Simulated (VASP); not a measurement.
**GeSe in VASP 6.6.1, single-point calculation**

INCAR

```
SIGMA = 0.02
ISIF = 2
EDIFF = 1E-7
NBANDS = 17
LASPH = .TRUE.
NSW = 0
LCHARG = .FALSE.
LWAVE = .FALSE.
NELM = 120
LREAL = .FALSE.
GGA = PE
IBRION = -1
ISYM = 3
ENCUT = 520
PREC = Accurate
ISMEAR = -1
```

KPOINTS

```
KPOINTS created by Atomic Simulation Environment
0
Gamma
8 8 8
0 0 0
```

POSCAR

```
Ge Se
 1.0000000000000000
     0.0000000000000000    2.6984549428000002    2.6984549428000002
     2.6984549428000002    0.0000000000000000    2.6984549428000002
     2.6984549428000002    2.6984549428000002    0.0000000000000000
 Ge  Se
   1   1
Cartesian
  0.0000000000000000  0.0000000000000000  0.0000000000000000
  2.6984549428000002  2.6984549428000002  2.6984549428000002
```

The recommended PBE PAW datasets give the neutral cell 20 valence electrons.

Command

```
mpirun -np 1 vasp_std
```

Task: Predict the outcome of this run.

Result: VASP stopped with an error.

OSZICAR

```
N       E                     dE             d eps       ncg     rms          rms(c)
DAV:   1     0.117340573865E+03    0.11734E+03   -0.10100E+04  1075   0.257E+03
DAV:   2     0.559905329543E+01   -0.11174E+03   -0.10786E+03  1082   0.463E+02
DAV:   3    -0.799401798992E+01   -0.13593E+02   -0.13497E+02  1155   0.996E+01
DAV:   4    -0.830184577218E+01   -0.30783E+00   -0.30763E+00  1163   0.154E+01
DAV:   5    -0.830561001381E+01   -0.37642E-02   -0.37640E-02  1261   0.193E+00
```

Standard output (part)

```
POSCAR found type information on POSCAR GeSe
 POSCAR found :  2 types and       2 ions
 LDA part: xc-table for (Slater+PW92), standard interpolation
 POSCAR, INCAR and KPOINTS ok, starting setup
 WAVECAR not read
 entering main loop
|                     _     ____    _    _    _____     _                     |
|                    | |   | |_) | | |  | | | |  __    | |                    |
|                    |_|   |  _ <  | |  | | | | |_ |   |_|                    |
|                     _    | |_) | | |__| | | |__| |    _                     |
|     internal error in CHECK_FULL_KPOINTS: KPOINTS_FULL not properly         |
|     initialised                                                             |
|     If you are not a developer, you should not encounter this problem.      |
|     Please submit a bug report.                                             |
```

The VASP run behind this (2 atoms in its input) lasted 4.6 s of wall time on one MPI rank of Intel Xeon Platinum 8488C. The host was shared with other jobs, which can slow a run.
